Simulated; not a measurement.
BaSrO2 as one 4-atom ordering (R-3m) on the rocksalt lattice at its r2SCAN geometry, in a plane-wave code. The base run uses PBE on a modest mesh; each further run changes one setting, sensibly or not. Doubtful ones may also carry a cap on iterations. All numbers are computed, and spin polarisation is off unless an edit sets a moment.

Base input:
```yaml
crystal:
  lattice:
    - [1.8879223864, 1.089992498, 6.2066652774]
    - [-1.8879223864, 1.089992498, 6.2066652774]
    - [0.0, -2.179984996, 6.2066652774]
  atoms:
    - { symbol: Sr, position: [1.0, 0.0, 0.0] }
    - { symbol: Ba, position: [0.5, 0.5, 0.5] }
    - { symbol: O, position: [0.2551846626, 0.2551846626, 0.2551846626] }
    - { symbol: O, position: [0.7448153374, 0.7448153374, 0.7448153374] }
kpoints:
  mp_grid: { grid: [6, 6, 6] }
hamiltonian:
  xc: pbe
scf:
  occupations: { method: fixed }
  n_extra_bands: 5
output:
  forces: true
  stress: true
  eigenvalues: true
```

Base results:
```
Basis set: ecut = 420 eV, 1491 PW (Γ), FFT grids on a1−a3, a2−a3, a3
Symmetry: 12 space group operations
Space group: R-3m (ITA 166)
k-points: 32 of 216
SCF converged after 6 iterations
Free energy (F): -10634.084156 eV
Fermi energy:    8.124512 eV
--- Forces (eV/Å), atoms counted from 1 ---
  atom   1  Sr      0.00000      0.00000      0.00000
  atom   2  Ba      0.00000      0.00000      0.00000
  atom   3  O       0.00000      0.00000    -0.03790
  atom   4  O       0.00000      0.00000      0.03790
--- Stress (GPa, compression-positive) ---
        1.492012       0.000000       0.000000
        0.000000       1.492012       0.000000
        0.000000       0.000000       1.382140
  P = ⅓ Tr σ = 1.4554 GPa (14.554 kbar)
--- Band table (eV; the first three rows and the last of 32) ---
  k-point 0: bands = […, 6.2608, 6.9967, 6.9967, 8.0290, 8.0290, 8.0539, 11.9923, 13.1360, 13.6539, 13.6539, …]
  k-point 1: bands = […, 6.6017, 7.1260, 7.3445, 7.4009, 7.8924, 7.9174, 12.7978, 12.9882, 13.6180, 14.3131, …]
  k-point 2: bands = […, 6.7080, 7.0776, 7.3438, 7.5820, 7.7304, 7.9865, 12.0914, 13.5087, 14.3531, 14.6361, …]
  k-point 31: bands = […, 6.8388, 7.1707, 7.4316, 7.4316, 7.5010, 7.5010, 12.7742, 13.8284, 14.1953, 14.2725, …]
```
The gap over this mesh is 2.645 eV.

Command: `dft run input.yaml --threads 4 --pin off --max-ram 3686MiB --backend cpu --events-out ev --progress --plain --runs-dir out`. Wall time 1.7 s on 4 threads of Arm Neoverse N1, on a shared host, load about 0.8 per core; peak host memory 0.45 GiB.

One of the further runs printed
```
SCF converged after 6 iterations
Free energy (F): -10634.095172 eV
Fermi energy:    8.124569 eV
--- Forces (eV/Å), atoms counted from 1 ---
  atom   1  Sr      0.00000      0.00000      0.00000
  atom   2  Ba      0.00000      0.00000      0.00000
  atom   3  O       0.00000      0.00000    -0.03694
  atom   4  O       0.00000      0.00000      0.03694
--- Stress (GPa, compression-positive) ---
        1.493457       0.000000       0.000000
        0.000000       1.493457       0.000000
        0.000000       0.000000       1.388324
  P = ⅓ Tr σ = 1.4584 GPa (14.584 kbar)
--- Band table (eV; the first three rows and the last of 32) ---
  k-point 0: bands = […, 6.2606, 6.9967, 6.9967, 8.0287, 8.0287, 8.0536, 11.9928, 13.1363, 13.6541, 13.6541, …]
  k-point 1: bands = […, 6.6015, 7.1258, 7.3445, 7.4008, 7.8922, 7.9172, 12.7980, 12.9886, 13.6183, 14.3133, …]
  k-point 2: bands = […, 6.7079, 7.0773, 7.3438, 7.5818, 7.7302, 7.9864, 12.0915, 13.5089, 14.3536, 14.6363, …]
  k-point 31: bands = […, 6.8391, 7.1703, 7.4316, 7.4316, 7.5009, 7.5009, 12.7743, 13.8286, 14.1957, 14.2733, …]
```

**Question.** Which setting had been changed?
A. scf.occupations: fermi_dirac 0.2
B. scf.mixing.preconditioner: resta
C. basis.ecutwfc: 500
D. scf.mixing.preconditioner: kerker

**Answer.** C. 1919 plane waves in place of 1491. The free energy moves by -2.8 meV an atom, the mean stress by 0.00 GPa and the gap on the mesh by 0.000 eV (to 2.645). The base cutoff was converged to that degree.

**Question.** The input is altered as follows. How does the run end?
```yaml
scf:
  occupations: { method: gaussian, width: 1.5 }
```

**Answer.** The free energy moves by -22 meV an atom, the mean stress by +0.03 GPa and the gap on the mesh by +0.074 eV (to 2.719). The term −TS is -116 meV an atom. A width of 1.5 eV moves electrons across a gap of 2.65 eV: this is no longer the ground state.
Lines that differ from the base's log, and the results:
```
SCF converged after 6 iterations
Free energy (F): -10634.171609 eV
Internal energy: -10633.708259 eV  (E = F + TS)
E sigma→0 (E₀):  -10633.939934 eV
Entropy (-TS):   -0.463350 eV (-115.837 meV/atom)
Fermi energy:    10.077513 eV
--- Forces (eV/Å), atoms counted from 1 ---
  atom   1  Sr      0.00000      0.00000      0.00000
  atom   2  Ba      0.00000      0.00000      0.00000
  atom   3  O       0.00000      0.00000      0.06949
  atom   4  O       0.00000      0.00000    -0.06949
--- Stress (GPa, compression-positive) ---
        1.458292       0.000000       0.000000
        0.000000       1.458292       0.000000
        0.000000       0.000000       1.551913
  P = ⅓ Tr σ = 1.4895 GPa (14.895 kbar)
--- Band table (eV; the first three rows and the last of 32) ---
  k-point 0: bands = […, 6.1997, 6.9247, 6.9247, 7.9456, 7.9456, 7.9715, 11.9650, 13.1321, 13.6651, 13.6651, …]
  k-point 1: bands = […, 6.5371, 7.0527, 7.2696, 7.3296, 7.8129, 7.8365, 12.7930, 12.9662, 13.6090, 14.3247, …]
  k-point 2: bands = […, 6.6400, 7.0104, 7.2690, 7.5074, 7.6527, 7.9122, 12.0902, 13.4761, 14.3204, 14.6197, …]
  k-point 31: bands = […, 6.7654, 7.1083, 7.3528, 7.3528, 7.4273, 7.4273, 12.7638, 13.8056, 14.1675, 14.2214, …]
```

**Question.** These lines are set or replaced. What follows?
```yaml
scf:
  mixing: { beta: 0.005 }
  max_iter: 62
```

**Answer.** It converges in 11 iterations against the base's 6. The result is the base's, as it should be for a key that only affects how the solution is found.

**Question.** The input is altered as follows. How does the run end?
```yaml
hamiltonian:
  pseudopotentials: { kind: nc }
```

**Answer.** Another set of potentials replaces the default one; the cutoff becomes 1240 eV and the cell holds 32 electrons (base 32). Stress and gap stay as in the base. Totals and absolute levels hang on the potentials; gap and stress can be compared.
```
Basis set: ecut = 1240 eV, 7613 PW (Γ), FFT grids on a1−a3, a2−a3, a3
SCF converged after 8 iterations
Free energy (F): -2627.010794 eV
Fermi energy:    8.199035 eV
--- Forces (eV/Å), atoms counted from 1 ---
  atom   1  Sr      0.00000      0.00000      0.00000
  atom   2  Ba      0.00000      0.00000      0.00000
  atom   3  O       0.00000      0.00000    -0.03669
  atom   4  O       0.00000      0.00000      0.03669
--- Stress (GPa, compression-positive) ---
        1.449912       0.000000       0.000000
        0.000000       1.449912       0.000000
        0.000000       0.000000       1.349592
  P = ⅓ Tr σ = 1.4165 GPa (14.165 kbar)
```

**Question.** These lines are set or replaced. What follows?
```yaml
scf:
  occupations: { method: tetrahedron }
```

**Answer.** Energy, stress and gap stay within 1 meV an atom, 0.1 GPa and 0.005 eV of the base.

**Question.** Predict the outcome of this edit.
```yaml
scf:
  convergence: { dr2_threshold: 0.0001 }
  max_iter: 90
```

**Answer.** It converges in 6 iterations, as the base does. Even so loose a threshold leaves the results unchanged here, which can't be counted on.
```
Warning: scf.convergence.dr2_threshold = 1e-4 eV is looser than this run's default, which is 1e-7 eV or tighter. The error in the forces grows as the threshold's square root, so leave the key out unless less accurate forces are enough
```

Spin-orbit coupling is left out.
